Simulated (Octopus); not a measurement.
Write the native input for Octopus 16.4 that does the following.

```
Task                    : single point
Functional              : PBE
Potentials or basis     : pseudodojo_pbe (PseudoDojo 0.5, PBE)
Grid spacing            : 0.127 Å
k mesh                  : 10 × 10 × 10
Occupations             : fermi-dirac, width 0.05 eV
Spin                    : no spin polarisation
Eigensolver             : chebyshev_filter
k-point symmetries used : yes
ConvRelDens             : 3e-07
ExtraStates             : 8
DerivativesOrder        : 8
```

CuO:

```xyz
2
Lattice="0.0000 2.3273 2.3273 2.3273 0.0000 2.3273 2.3273 2.3273 0.0000" Properties=species:S:1:pos:R:3 pbc="T T T"
Cu    0.0000    0.0000    0.0000
O     1.1636    1.1636    1.1636
```

Measurements of this composition are mostly on another form, of space group No. 15.

One way to write it, as run:

inp

```
CalculationMode = gs
UnitsOutput = eV_Angstrom
PeriodicDimensions = 3
ExperimentalFeatures = yes
PseudopotentialSet = pseudodojo_pbe
%LatticeParameters
 1*angstrom | 1*angstrom | 1*angstrom
%
%LatticeVectors
 0 | 2.32725273 | 2.32725273
 2.32725273 | 0 | 2.32725273
 2.32725273 | 2.32725273 | 0
%
%ReducedCoordinates
 "Cu" | 0 | 0 | 0
 "O" | 0.25 | 0.25 | 0.25
%
%Spacing
 0.12658586*angstrom | 0.12658586*angstrom | 0.12658586*angstrom
%
DerivativesOrder = 8
%KPointsGrid
 10 | 10 | 10
%
KPointsUseSymmetries = yes
XCFunctional = gga_x_pbe + gga_c_pbe
SmearingFunction = fermi_dirac
Smearing = 0.05*eV
ExtraStates = 8
Eigensolver = chebyshev_filter
ConvRelDens = 3e-7
MaximumIter = 120
```

Potentials or basis: pseudodojo_pbe (PseudoDojo 0.5, PBE).

The run is started by

```console
$ OMP_NUM_THREADS=1 octopus > out.log
```

Results of the run:

```json
{
 "Band gap on the k mesh": "none (metal or under the smearing width)"
}
```

Caveat: an odd number of electrons without spin polarisation forces a metal; a magnetic or distorted state may lie lower; the run has no spin polarisation; semilocal functionals often make such compounds metallic where correlation or magnetic order opens a gap, which also shifts bond lengths.

It took 19 min on 1 thread of Arm Neoverse N1, on a shared host, peak memory 1.1 GiB.
